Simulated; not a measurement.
# TaTe (P1) in the unnamed code: convergence with k mesh

Aim: find how far k mesh must go before the results for TaTe settle, at PBE. This setting moves, with any that are tied to it; all else stays.

All numbers are computed with the unnamed code; they aren't measurements. Logs are shortened: lines on timing, memory, paths and dates and some standing lists are left out, and cuts for length are marked.

### 1 The cell of the first run

The typed cell holds 2 atoms: a = 3.617 Å, b = 3.617 Å, c = 3.617 Å, α = 90.00°, β = 90.00°, γ = 90.00°.

The cell was built by a generator and needn't be a form met in nature.

The cell isn't the ideal one: atoms moved at random, drawn with an rms of 0.05 Å.

### 2 With k mesh 2 × 2 × 2

Input file input.yaml:

```yaml
crystal:
  lattice:
    - [3.61694559, 0.0, 0.0]
    - [0.0, 3.61694559, 0.0]
    - [0.0, 0.0, 3.61694559]
  atoms:
    - { symbol: Ta, position: [-0.005598, 0.003217, -0.0009] }
    - { symbol: Te, position: [0.508129, 0.507752, 0.499835] }
hamiltonian:
  xc: pbe
  pseudopotentials: { kind: paw, source: jth }
kpoints:
  mp_grid: { grid: [2, 2, 2] }
scf:
  occupations: { method: fermi_dirac, width: 0.05 }
output:
  forces: true
  stress: true
  eigenvalues: true
```

Potentials or basis: JTH PAW.

Command:

```
> dft run input.yaml --threads 2 --pin off --max-ram 5632MiB --backend cpu --events-out ev --progress --plain --runs-dir out
```

Run time: 1.3 s. Hardware: 2 threads of Arm Neoverse V1, shared host; peak memory 0.35 GiB.

Results:

| Quantity | Value |
| --- | --- |
| Free energy | -14824.8492 eV |
| Pressure | -15.5 GPa |
| Largest force | 1.262 eV/Å |
| Band gap on the k mesh | none (metal or under the smearing width) |

### 3 With k mesh 3 × 3 × 3

input.yaml, as its differences from that of step 2:

```diff
@@ -12,3 +12,3 @@
 kpoints:
-  mp_grid: { grid: [2, 2, 2] }
+  mp_grid: { grid: [3, 3, 3] }
 scf:
```

Potentials or basis: JTH PAW.

Command:

```
> dft run input.yaml --threads 2 --pin off --max-ram 5632MiB --backend cpu --events-out ev --progress --plain --runs-dir out
```

Wall time 2.7 s (2 threads of Arm Neoverse V1, shared host); peak memory 0.4 GiB.

Results:

| Quantity | Value |
| --- | --- |
| Free energy | -14825.2799 eV |
| Pressure | -15.1 GPa |
| Largest force | 0.059 eV/Å |
| Band gap on the k mesh | none (metal or under the smearing width) |

### 4 With k mesh 4 × 4 × 4

input.yaml, as its differences from that of step 3:

```diff
@@ -12,3 +12,3 @@
 kpoints:
-  mp_grid: { grid: [3, 3, 3] }
+  mp_grid: { grid: [4, 4, 4] }
 scf:
```

Command:

```
> dft run input.yaml --threads 2 --pin off --max-ram 5632MiB --backend cpu --events-out ev --progress --plain --runs-dir out
```

Run time: 5.6 s. Hardware: 2 threads of Arm Neoverse V1, shared host; peak memory 0.49 GiB.

Results:

- Free energy: -14825.6812 eV
- Pressure: -16.0 GPa
- Largest force: 0.040 eV/Å
- Band gap on the k mesh: none (metal or under the smearing width)

### 5 With k mesh 5 × 5 × 5

input.yaml, as its differences from that of step 4:

```diff
@@ -12,3 +12,3 @@
 kpoints:
-  mp_grid: { grid: [4, 4, 4] }
+  mp_grid: { grid: [5, 5, 5] }
 scf:
```

Command:

```
> dft run input.yaml --threads 2 --pin off --max-ram 5632MiB --backend cpu --events-out ev --progress --plain --runs-dir out
```

It took 11 s on 2 threads of Arm Neoverse V1, shared host; peak memory 0.57 GiB.

What came out:

- Free energy: -14825.6415 eV
- Pressure: -15.8 GPa
- Largest force: 0.042 eV/Å
- Band gap on the k mesh: none (metal or under the smearing width)

### 6 With k mesh 7 × 7 × 7

input.yaml, as its differences from that of step 5:

```diff
@@ -12,3 +12,3 @@
 kpoints:
-  mp_grid: { grid: [5, 5, 5] }
+  mp_grid: { grid: [7, 7, 7] }
 scf:
```

Potentials or basis: JTH PAW.

Command:

```
> dft run input.yaml --threads 2 --pin off --max-ram 5632MiB --backend cpu --events-out ev --progress --plain --runs-dir out
```

It took 28 s on 2 threads of Arm Neoverse V1, shared host; peak memory 0.92 GiB.

The run converged. Its results:

| Property | Result |
| --- | --- |
| Free energy | -14825.6165 eV |
| Pressure | -15.8 GPa |
| Largest force | 0.038 eV/Å |
| Band gap on the k mesh | none (metal or under the smearing width) |

### 7 With k mesh 8 × 8 × 8

input.yaml, as its differences from that of step 6:

```diff
@@ -12,3 +12,3 @@
 kpoints:
-  mp_grid: { grid: [7, 7, 7] }
+  mp_grid: { grid: [8, 8, 8] }
 scf:
```

Command:

```
> dft run input.yaml --threads 2 --pin off --max-ram 5632MiB --backend cpu --events-out ev --progress --plain --runs-dir out
```

It took 42 s on 2 threads of Arm Neoverse V1, shared host; peak memory 1.2 GiB.

The run converged. Its results:

| Item | Value |
| --- | --- |
| Free energy | -14825.6025 eV |
| Pressure | -15.7 GPa |
| Largest force | 0.018 eV/Å |
| Band gap on the k mesh | none (metal or under the smearing width) |

### 8 With k mesh 10 × 10 × 10

input.yaml, as its differences from that of step 7:

```diff
@@ -12,3 +12,3 @@
 kpoints:
-  mp_grid: { grid: [8, 8, 8] }
+  mp_grid: { grid: [10, 10, 10] }
 scf:
```

Command:

```
> dft run input.yaml --threads 2 --pin off --max-ram 5632MiB --backend cpu --events-out ev --progress --plain --runs-dir out
```

It took 84 s on 2 threads of Arm Neoverse V1, shared host; peak memory 2 GiB.

The run converged. Its results:

```yaml
Free_energy: -14825.6170 eV
Pressure: -15.7 GPa
Largest_force: 0.027 eV/Å
Band_gap_on_the_k_mesh: none (metal or under the smearing width)
```

### 9 With k mesh 12 × 12 × 12

input.yaml, as its differences from that of step 8:

```diff
@@ -12,3 +12,3 @@
 kpoints:
-  mp_grid: { grid: [10, 10, 10] }
+  mp_grid: { grid: [12, 12, 12] }
 scf:
```

Potentials or basis: JTH PAW.

Command:

```
> dft run input.yaml --threads 2 --pin off --max-ram 5632MiB --backend cpu --events-out ev --progress --plain --runs-dir out
```

Standard output:

```text
Warning: the checks of this Ta dataset prove no rule for summing its radial tables, as where they were carried onto another mesh than they were made on, and Gregory's rule is taken, under which a leading mesh point left out moves its sums only by what lay on the interval it spanned. That does not make them correct, and they differ from Quantum ESPRESSO's on this file; a re-export a fraction of a mesh step off can move them. hamiltonian.pseudopotentials.radial_quadrature: simpson_from_first_knot sums it by `pw.x`'s rule; on a PAW file no value gives `pw.x`'s numbers. What more to know: hamiltonian.pseudopotentials.radial_quadrature, in the input reference
Warning: the checks of this Te dataset prove no rule for summing its radial tables, as where they were carried onto another mesh than they were made on, and Gregory's rule is taken, under which a leading mesh point left out moves its sums only by what lay on the interval it spanned. That does not make them correct, and they differ from Quantum ESPRESSO's on this file; a re-export a fraction of a mesh step off can move them. hamiltonian.pseudopotentials.radial_quadrature: simpson_from_first_knot sums it by `pw.x`'s rule; on a PAW file no value gives `pw.x`'s numbers. What more to know: hamiltonian.pseudopotentials.radial_quadrature, in the input reference
Warning: RAYON_NUM_THREADS=2 ignored (pool sized by the plan → 2); use --threads N
Engine: dft, aarch64-unknown-linux-gnu
Pseudopotentials: kind: paw
Pseudopotential: Ta, paw, valence charge 13, recommended cutoff 1290 eV (normal), Ta.paw
Pseudopotential: Te, paw, valence charge 6, recommended cutoff 540 eV (normal), Te.paw
Functional definition: PBE
  parameter kappa = 0.804
  parameter beta = 0.06672455060314922
  exchange = pbe_x(kappa = kappa, mu = beta*pi^2/3)
  correlation = pbe_c(beta = beta)
Crystal: 2 atoms, lattice volume = 47.318 Å³
Basis set: ecut = 1290 eV, 4945 PW (Γ), exchange–correlation on 90×90×90 points (8 copies of the dense FFT grid, shifted against one another)
Bands: 14, of which v1, the nominal top of the filled ones, is band 10 counted from 1 (9 counted from 0)
Symmetry: 1 space group operations
Space group: P1 (ITA 1), of the structure as read, at distance tolerance 3.6e-5 Å
k-points: 868 of 1728 (time reversal used)
Non-local potential: Ta, projectors of the file, l = 0: 2, l = 1: 2, l = 2: 2
Non-local potential: Te, projectors of the file, l = 0: 2, l = 1: 2
[... 12 lines left out ...]
SCF iter   6: F=—  HF=-14825.615551 eV  |F-HF|=—  |Δ(HF+E_count)|=   3.18e-6  Δρ=2.79e-5  dr2=4.99e-7  ethr=5.87e-8  ⟨swp⟩=2.4  Hψ=18179  notcnv=0
SCF iter   7: F=-14825.615551 eV  HF=-14825.615551 eV  |F-HF|=5.45e-9  |Δ(HF+E_count)|=   1.49e-7  Δρ=5.12e-6  dr2=1.15e-8  ethr=5.26e-10  ⟨swp⟩=8.1  Hψ=76457  notcnv=0
SCF 1 converged in 7 iterations: F = -14825.615551 eV  dr2 = 1.15e-8
SCF converged after 7 iterations
Free energy (F): -14825.615551 eV
Harris-Foulkes:  -14825.615551 eV  (|F-HF|=5.45e-9)
Internal energy: -14825.589156 eV  (E = F + TS)
E sigma→0 (E₀):  -14825.602353 eV
Entropy (-TS):   -0.026395 eV (-13.197 meV/atom)
Fermi energy:    12.727746 eV
--- Per-component energies (eV) ---
  E_band       = -161.564965
  E_kinetic    = 226.703458
  E_local      = -174.557313  (includes V_loc(G=0)·N_el)
  E_nonlocal   = -423.146592
  E_hartree    = 329.894772
  E_xc         = -330.516593
  E_vxc        = -188.408968  (∫ρ·V_xc dr)
  E_paw        = -13047.264204  (= ΣΔE_a)
  E_vpaw       = -261.942678  (= ΣTr[D̂ρ^β])
  E_aug_tail   = 0.000130  (compensation charges beyond the density's cutoff)
  E_ewald      = -1406.702815
  E_smearing   = -0.026395  (= −TS)
  E_closure    = 0.000000  (closes the sum)
  Σ components = -14825.615551   (vs F -14825.615551, Δ=0.00e0)
--- Forces (eV/Å), atoms counted from 1 ---
  atom   1  Ta     0.02746747     0.00962546     0.00156130
  atom   2  Te    -0.02746132    -0.00962224    -0.00156178
  max |Σ_I F_I| component: 6.15e-6 eV/Å
--- Stress (GPa, compression-positive) ---
      -15.688806       0.068838       0.011161
        0.068838     -15.709960       0.003731
        0.011161       0.003731     -15.710905
  P = ⅓ Tr σ = -15.7032 GPa (-157.032 kbar)
--- Band table (eV; the first three rows and the last of 868) ---
  k-point 0: bands = ["-56.3027", "-22.6549", "-22.6549", "-22.6545", "-1.0548", "10.4375", "10.4736", "11.1537", "11.1582", "11.2084", "13.1675", "13.7746", "13.7823", "13.7832"]
  k-point 1: bands = ["-56.3026", "-22.6600", "-22.6545", "-22.6540", "-0.9862", "9.7553", "10.4827", "11.0499", "11.0945", "11.3361", "13.7872", "13.8125", "13.9395", "13.9507"]
  k-point 2: bands = ["-56.3023", "-22.6737", "-22.6533", "-22.6528", "-0.7875", "8.5001", "10.5761", "10.8140", "10.8845", "11.7469", "13.8310", "14.3556", "14.3612", "14.9042"]
  k-point 867: bands = ["-56.2974", "-22.7112", "-22.7112", "-22.7107", "2.1285", "6.9999", "7.0000", "7.0034", "14.0234", "14.0241", "14.0329", "15.1670", "15.1676", "16.2384"]
```

Run time: 2.5 min. Hardware: 2 threads of Arm Neoverse V1, shared host; peak memory 3.1 GiB.

What came out:

```yaml
Free_energy: -14825.6156 eV
Pressure: -15.7 GPa
Largest_force: 0.029 eV/Å
Band_gap_on_the_k_mesh: none (metal or under the smearing width)
```

### 10 Summary

| k mesh | energy less the tightest run, at zero smearing (meV/atom) | pressure (GPa) | largest force (eV/Å) | SCF cycles | CPU time (s) | peak memory (GiB) |
| --- | --- | --- | --- | --- | --- | --- |
| 2 × 2 × 2 | 383.20 | -15.47 | 1.262 | 8 | 2.4 | 0.35 |
| 3 × 3 × 3 | 172.74 | -15.12 | 0.059 | 7 | 5 | 0.4 |
| 4 × 4 × 4 | -37.00 | -16.01 | 0.040 | 7 | 11 | 0.49 |
| 5 × 5 × 5 | -13.26 | -15.82 | 0.042 | 7 | 21 | 0.57 |
| 7 × 7 × 7 | -1.27 | -15.85 | 0.038 | 7 | 56 | 0.92 |
| 8 × 8 × 8 | 8.41 | -15.66 | 0.018 | 7 | 84 | 1.2 |
| 10 × 10 × 10 | -1.27 | -15.68 | 0.027 | 7 | 170 | 2 |
| 12 × 12 × 12 | 0.00 | -15.70 | 0.029 | 7 | 290 | 3.1 |

Against the tightest run, the pressure stays within 0.1 GPa from 8 × 8 × 8 on; the largest force stays within 0.005 eV/Å from 10 × 10 × 10 on. Not settled before the last step: the energy (to 1 meV/atom). Meshes of other sizes hit other points, so gaps and Fermi surfaces needn't settle smoothly. The tightest run that finished is the yardstick and may itself not be fully converged.
